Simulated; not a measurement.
# Ta2C at a changed volume: 181Ta nuclear quadrupole resonance

Cell: an entry of the Crystallography Open Database (COD), relaxed with PBE at fixed cell and then changed (volume scaled by 0.98, ions relaxed).

```
Ta C
1.0
     3.08506    0.00000    0.00000
    -1.54253    2.67174    0.00000
     0.00000    0.00000    4.91320
Ta C
2 1
Direct
  0.33333 0.66667 0.25458
  0.66667 0.33333 0.74542
  0.00000 0.00000 0.00000
```

Sites (sets of like atoms) are named by element and the number of their first atom in this list.

Computed with an electronic-structure code: DFT, PBE, plane waves and PAW, scalar-relativistic, 420 eV cutoff, Γ-centred 17×17×10 k-points, Fermi–Dirac smearing 0.05 eV.

181Ta: I = 7/2, Q = 3170 mb (year-2017 value). Static lattice, zero field.

Question: Predict the zero-field 181Ta lines of each site.

Answer: For I = 7/2 and η = 0 the lines are |C_Q|/14 times 1, 2 and 3; η shifts the lowest up most.

| site | atoms | V_zz (10²¹ V/m²) | C_Q (MHz) | η | line frequencies (MHz) |
| --- | --- | --- | --- | --- | --- |
| Ta | 1, 2 | -8.65 | -663 | 0.00 | 47.3, 94.7, 142.0 |

An axis of threefold or higher order runs through Ta, so V_zz lies along it and η is zero.

With no gap above 0.1 eV, as in a metal, the gradients converge slowly in k; expect changes of a tenth or more on a denser mesh. Without spin–orbit coupling the gradients at and beside Ta can be off by some per cent, at some sites by more. With these PAW files V_zz is typically within 2 to 3 % of all-electron values, but misses above 10 % occur on Ta. At this changed cell the PBE pressure is 9 GPa.

The relaxation (3 steps) took 48 s of wall time (48 s of CPU time) and 0.63 GiB at its peak, on 1 thread of Intel Xeon Platinum 8259CL CPU @ 2.50GHz (Skylake/Cascade Lake) (x86_64; 16 cores open to the job, memory cap 3.0 GiB, no GPU), a shared host with a load of 0.7 a core.
